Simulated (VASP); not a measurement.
# TiO₂: screened Coulomb integrals of an active space by constrained RPA: how much room the molecule needs

TiO₂, molecule in box, 3 atoms in the cell. PBE, constrained RPA for the effective Coulomb interaction; PAW potentials O_GW, Ti_sv_GW (PBE set).

| Room added around the molecule (Å) | Empty bands asked for | Screened Coulomb integral, mean over all pairs of target states (eV) | Bare Coulomb integral, mean over all pairs (eV) | Screened exchange between different states, mean (eV) | Bare exchange between different states, mean (eV) | Time (s) |
|---|---|---|---|---|---|---|
| 5 | 83 | 6.92 | 9.10 | 0.07 | 0.14 | 51 |
| 7 | 187 | 7.21 | 8.82 | 0.06 | 0.12 | 39 |
| 9 | 352 | ? | ? | ? | ? | 125 |
| 11 | 593 | 7.19 | 8.55 | 0.06 | 0.13 | 338 |

What would be expected in the open row?

Answer: Screened Coulomb integral, mean over all pairs of target states (eV): 7.22, Bare Coulomb integral, mean over all pairs (eV): 8.65, Screened exchange between different states, mean (eV): 0.06, Bare exchange between different states, mean (eV): 0.13.

## Input of the first row

INCAR.step1:
```
ENCUT = 420
PREC = Accurate
ISMEAR = -1
SIGMA = 0.02
LASPH = True
EDIFF = 1E-7
GGA = PE
ALGO = Normal
NELM = 150
LWAVE = True
LCHARG = False
```

INCAR.step2, as INCAR.step1 but for:
```
- NELM = 150
+ NELM = 40
+ NELMIN = 12
+ NBANDS = 95
+ LOPTICS = True
```

INCAR.step3:
```
ENCUT = 420
PREC = Accurate
ISMEAR = -1
SIGMA = 0.02
LASPH = True
GGA = PE
ALGO = CRPA
NBANDS = 96
ENCUTGW = 80
PRECFOCK = Fast
LOCALIZED_BASIS = BLOCH
LWAVE = False
LCHARG = False
NCRPA_BANDS = 12 13
NTARGET_STATES = 12 13
```

KPOINTS:
```
k-points
0
Gamma
  1 1 1
```

POSCAR:
```
TiO2
1.0
    6.9800000000      0.0000000000      0.0000000000
    0.0000000000      6.4200000000      0.0000000000
    0.0000000000      0.0000000000      6.2200000000
O Ti
2 1
Direct
    0.6416260700      0.6106542100      0.5981350500
    0.3583739300      0.3979439200      0.4018649500
    0.5290186100      0.3893457900      0.5799678400
```

Commands (each step's output is kept before the next begins):
```
cat potpaw_PBE.64/O_GW/POTCAR potpaw_PBE.64/Ti_sv_GW/POTCAR > POTCAR
cp INCAR.step1 INCAR
mpirun -np 8 vasp_std > vasp.out
cp INCAR.step2 INCAR
mpirun -np 8 vasp_std > vasp.out
cp INCAR.step3 INCAR
mpirun -np 8 vasp_std > vasp.out
```

VASP 6.6.1 took 51 s on 8 cores (AMD EPYC 7R13 (Zen 3)), a shared host.
